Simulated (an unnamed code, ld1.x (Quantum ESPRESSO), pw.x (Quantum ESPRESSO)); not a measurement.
## What a changed setting does to a pw.x run (sc Al)

Potential: norm-conserving Troullier–Martins (Kleinman–Bylander form), ld1.x (Quantum ESPRESSO) 7.5, LDA (PW92); core [Ne], reference 3s1.5 3p0; waves: 3s (bound): rc 2.00 bohr; 3d channel at 0.4 Ry: rc 1.85 bohr; 3p (bound, empty): rc 1.75 bohr; local part: the p channel; core correction: Bessel-smoothed model core inside 0.82 bohr.

The reference run (k-mesh 12³, cutoffs 50/200 Ry, Fermi–Dirac 0.01 Ry, mixing_beta 0.4, conv_thr 1e-9, no spin) gives -0.30 GPa at 19.228 Å³/atom, where all-electron LAPW gives 0.27 GPa. This run, with its own iteration cap, changes k-mesh points per axis to 1, a wrong or extreme entry chosen on purpose.

```
&control
  calculation='scf', prefix='x', pseudo_dir='./', outdir='./tmp', tstress=.true., disk_io='none'
/
&system
  ibrav=0, nat=1, ntyp=1, ecutwfc=50, ecutrho=200, nbnd=8,
  occupations='smearing', smearing='fd', degauss=0.01
/
&electrons
  conv_thr=1e-09, mixing_beta=0.4, electron_maxstep=70
/
ATOMIC_SPECIES
Al 1.0 Al.UPF
CELL_PARAMETERS angstrom
  2.67903284 0.00000000 0.00000000
  0.00000000 2.67903284 0.00000000
  0.00000000 0.00000000 2.67903284
ATOMIC_POSITIONS crystal
Al 0.0000 0.0000 0.0000
K_POINTS automatic
1 1 1 0 0 0
```

```bash
pw.x < Al.scf.in > Al.scf.out
```

**Question.** How does the run end?

**Answer.** It converges in 7 iterations; the free energy moves by -307.7 meV/atom and the pressure by -26.95 GPa. The result is not a property of the crystal.

```
Message from routine setup:
     using ibrav=0 with symmetry is DISCOURAGED, use correct ibrav instead
     lattice parameter (alat)  =       5.0626  a.u.
     unit-cell volume          =     129.7570 (a.u.)^3
     number of electrons       =         3.00
     number of Kohn-Sham states=            8
     kinetic-energy cutoff     =      50.0000  Ry
     charge density cutoff     =     200.0000  Ry
     scf convergence threshold =      1.0E-09
     Exchange-correlation= PW
     number of k points=     1  Fermi-Dirac smearing, width (Ry)=  0.0100
     iteration #  1     ecut=    50.00 Ry     beta= 0.40
     total energy              =     -20.46295031 Ry
     estimated scf accuracy    <       0.06517049 Ry
     iteration #  2     ecut=    50.00 Ry     beta= 0.40
     total energy              =     -20.45745215 Ry
     estimated scf accuracy    <       0.02039390 Ry
     iteration #  3     ecut=    50.00 Ry     beta= 0.40
     total energy              =     -20.45859001 Ry
     estimated scf accuracy    <       0.00010078 Ry
     iteration #  4     ecut=    50.00 Ry     beta= 0.40
     total energy              =     -20.45862197 Ry
     estimated scf accuracy    <       0.00000158 Ry
     iteration #  5     ecut=    50.00 Ry     beta= 0.40
     total energy              =     -20.45862217 Ry
     estimated scf accuracy    <       0.00000014 Ry
     iteration #  6     ecut=    50.00 Ry     beta= 0.40
     total energy              =     -20.45862218 Ry
     estimated scf accuracy    <          8.1E-09 Ry
     iteration #  7     ecut=    50.00 Ry     beta= 0.40
     the Fermi energy is    13.7961 ev
!    total energy              =     -20.45862218 Ry
     estimated scf accuracy    <          3.6E-11 Ry
     smearing contrib. (-TS)   =      -0.02250264 Ry
     The total energy is F=E-TS. E is the sum of the following terms:
     one-electron contribution =       2.55114194 Ry
     hartree contribution      =       0.04852781 Ry
     xc contribution           =     -17.99184268 Ry
     ewald contribution        =      -5.04394661 Ry
     convergence has been achieved in   7 iterations
          total   stress  (Ry/bohr**3)                   (kbar)     P=     -272.44
     Message from routine punch:
     Nothing written, as per user request (disk_io='none')
```

The run took about 0.3 s on one core of a shared server CPU.
